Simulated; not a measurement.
The elements of this relaxed trial crystal are hidden behind letters.

```
lattice vectors (Å)
   5.4701   -1.5112    0.0000
   5.4701    1.5112    0.0000
  -0.7708    0.0000    4.5234
fractional positions
X 0.1218 0.1218 0.3336
X 0.3766 0.3766 0.2353
X 0.5459 0.5459 0.8003
X 0.7989 0.7989 0.6983
Z 0.2001 0.2001 0.9108
Z 0.9567 0.9567 0.0216
```

Method: DFT PBE, scalar-relativistic, plane waves, PAW. Settings of the last relaxation (6-atom cell): 420 eV, 12×12×8 k points, Gaussian smearing of 0.10 eV, no spin polarisation.

- Space group: Cm (No. 8)
- Conventional cell: a = 10.940 Å, b = 3.022 Å, c = 4.589 Å, β = 99.7°
- Volume per atom: 12.46 Å³
- Density: 9.06 g/cm³
- Formation energy: +0.01 eV/atom
- Gap on the 12×12×8 mesh of the 6-atom cell: 0 eV (a metal)

Energies are uncorrected and count from the elements' standard states at the same level.

Q: X is a d-block element of period 5 and Z is a p-block element of period 2. Which elements are they?

A: X = Mo, Z = C, so the formula is Mo2C. Density times volume gives a mean mass of 9.06 × 12.46/1.6605 = 68.0 u per atom, and this set has 68.0 u. Among the elements that the hints allow, noble gases aside, only these give it. Mo on its first site is surrounded by 1 C at 2.11 Å, 1 C at 2.25 Å, 1 C at 2.64 Å and 11 Mo at 2.78–3.04 Å; Mo on its second site has 2 C at 2.07 Å, 1 C at 2.23 Å and 11 Mo at 2.85–3.04 Å; C on its first site is surrounded by 6 Mo at 2.18–2.26 Å; 3 more sites not described.

This cell was reached by moving the atoms of another relaxed cell at random and relaxing again, last within the group found; it had no such test of its own.

Wall time of the runs with 6 atoms in the input, where recorded: PBE single point (2 runs), 4.7 to 28 s each; PBE cell relaxation, 4.4 min. They ran on one thread of Intel Xeon 6975P-C (Granite Rapids). Launch command: `dft run input.yaml --threads 1 --pin off --max-ram 2560MiB --backend cpu --events-out ev --progress --plain --runs-dir out`. This isn't a like-for-like benchmark. The hosts were shared with other jobs. The program was a development build.
